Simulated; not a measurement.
Al4Sb3P as one 8-atom ordering (Pm) on the wurtzite lattice: a band-structure calculation (PBE). The cell was relaxed beforehand with r2SCAN.

Input (YAML):
```yaml
crystal:
  lattice:
    - [6.9631902346, 0.0, -0.0020429151]
    - [0.0, 4.2286704965, 0.0]
    - [-0.0021748206, 0.0, 7.3284795333]
  atoms:
    - { symbol: P, position: [-0.003572079, 0.0, 0.3308852335] }
    - { symbol: Sb, position: [0.0021824024, 0.5, 0.835275007] }
    - { symbol: Sb, position: [0.4989113913, 0.5, 0.1761083023] }
    - { symbol: Sb, position: [0.5048650472, 0.0, 0.6583143858] }
    - { symbol: Al, position: [0.342216877, 0.0, 0.3334721125] }
    - { symbol: Al, position: [0.3832974364, 0.5, 0.8347401372] }
    - { symbol: Al, position: [0.8852573849, 0.5, 0.1878565015] }
    - { symbol: Al, position: [0.88684154, 0.0, 0.6433483201] }
kpoints:
  mp_grid: { grid: [4, 6, 4] }
  band_path:
    path:
      - [0.0, 0.0, 0.0]
      - [7.037938190359e-35, 0.5, -1.745807385028e-20]
      - [1.927062557112e-20, 0.5, 0.5]
      - [3.652623907732e-20, -3.834806730313e-37, 0.5]
      - [0.0, 0.0, 0.0]
      - [-0.5, -9.078856992981e-19, 0.5]
      - [-0.5, 0.5, 0.5]
      - [7.037938190359e-35, 0.5, -1.745807385028e-20]
      - [-0.5, 0.5, 4.191877263639e-17]
      - [-0.5, -9.078856992981e-19, 4.191877263639e-17]
      - [0.0, 0.0, 0.0]
    npoints: 10
hamiltonian:
  xc: pbe
scf:
  occupations: { method: fermi_dirac, width: 0.02 }
  n_extra_bands: 6
output:
  forces: true
  stress: true
  eigenvalues: true
```

Command: `dft run input.yaml --threads 4 --pin off --max-ram 6451MiB --backend cpu --events-out ev --progress --plain --runs-dir out`. It took 15 s on 4 threads of Arm Neoverse V2, on a shared host, load about 0.6 per core; peak host memory 0.76 GiB.

Output, abridged:
```
Functional definition: PBE
Crystal: 8 atoms, lattice volume = 215.787 Å³
Basis set: ecut = 420 eV, 4205 PW (Γ)
Bands: 37, of which v1, the nominal top of the filled ones, is band 31 counted from 1 (30 counted from 0)
Symmetry: 2 space group operations
Space group: Pm (ITA 6)
k-points: 40 of 96 (time reversal used)
preconditioner: auto → Resta (q_TF=auto, 2.216 Å⁻¹)  ε∞=5.0  [insulator: Δε(μ)=0.481 eV  σ=0.020 eV  ℏωp=14.3 eV]
SCF converged after 7 iterations
Free energy (F): -22361.005231 eV
Fermi energy:    6.534846 eV
--- Forces (eV/Å), atoms counted from 1 ---
  atom   1  P     -0.02239      0.00000    -0.02686
  atom   2  Sb    -0.02454      0.00000      0.02173
  atom   3  Sb      0.01571      0.00000      0.01753
  atom   4  Sb      0.00970      0.00000    -0.01594
  atom   5  Al    -0.05310      0.00000    -0.00560
  atom   6  Al      0.01063      0.00000      0.00635
  atom   7  Al      0.03783      0.00000      0.04364
  atom   8  Al      0.02616      0.00000    -0.04084
--- Stress (GPa, compression-positive) ---
        1.154017       0.000000      -0.005389
        0.000000       1.232012       0.000000
       -0.005387       0.000000       1.214186
  P = ⅓ Tr σ = 1.2001 GPa (12.001 kbar)
--- Band table (eV; the first three rows and the last of 40) ---
  k-point 0: bands = […, 4.7577, 4.8430, 5.4696, 5.8037, 6.1553, 6.3114, 6.7582, 7.4708, 8.0740, 8.7216, …]
  k-point 1: bands = […, 4.3621, 4.7233, 5.0285, 5.4057, 5.6898, 6.1647, 7.1877, 7.9127, 8.5367, 8.9114, …]
  k-point 2: bands = […, 3.5638, 4.6428, 4.8345, 5.4281, 5.4481, 5.9773, 7.3991, 8.0076, 8.6242, 9.2723, …]
  k-point 39: bands = […, 4.0974, 4.4691, 4.4711, 4.5766, 4.5798, 4.6895, 7.4025, 7.4285, 7.5280, 7.6922, …]
```

The rows of the band table are 0: (0, 0, 0) = Γ, 1: (0, 0, 1/4), 2: (0, 0, -1/2) = B, 39: (-1/2, -1/2, -1/2) = E.

Levels along the path, in eV from the valence top (v1 is the last filled band, c1 the first empty one):
```csv
point,distance (1/Å),v2,v1,c1,c2
Γ,0.00,-0.16,0.00,0.45,1.16
·,0.37,-0.97,-0.79,1.65,2.09
Z,0.74,-2.13,-1.91,1.89,2.02
·,0.96,-1.72,-1.69,1.81,1.93
D,1.17,-1.20,-1.11,0.86,1.09
·,1.54,-1.27,-1.24,1.86,2.19
B,1.91,-0.86,-0.33,1.09,1.70
·,2.13,-0.62,-0.15,0.88,1.60
Γ,2.34,-0.16,0.00,0.45,1.16
·,2.65,-0.91,-0.38,1.00,1.35
A,2.97,-1.13,-1.09,1.19,1.98
·,3.34,-1.83,-1.71,1.85,2.14
E,3.71,-1.73,-1.62,1.09,1.12
·,4.02,-1.86,-1.56,1.74,1.77
Z,4.33,-2.13,-1.91,1.89,2.02
·,4.56,-1.83,-1.46,2.09,2.26
C₂,4.78,-1.66,-1.50,1.79,1.85
·,5.15,-1.45,-1.26,1.76,1.85
Y₂,5.52,-0.43,-0.41,0.75,1.32
·,5.75,-0.28,-0.18,0.67,1.33
Γ,5.98,-0.16,0.00,0.45,1.16
```

PBE gives a direct gap of 0.45 eV at Γ. Edges are sought over the mesh and the listed points. With the atoms held, the mean pressure is +1.20 GPa (compression positive). The largest force is 0.06 eV/Å.

These are computed values for a spin-unpolarised cell that may be hypothetical; none is a measurement.

No spin-orbit coupling is included; it can move band edges with weight on the heavy atoms by tenths of an eV.
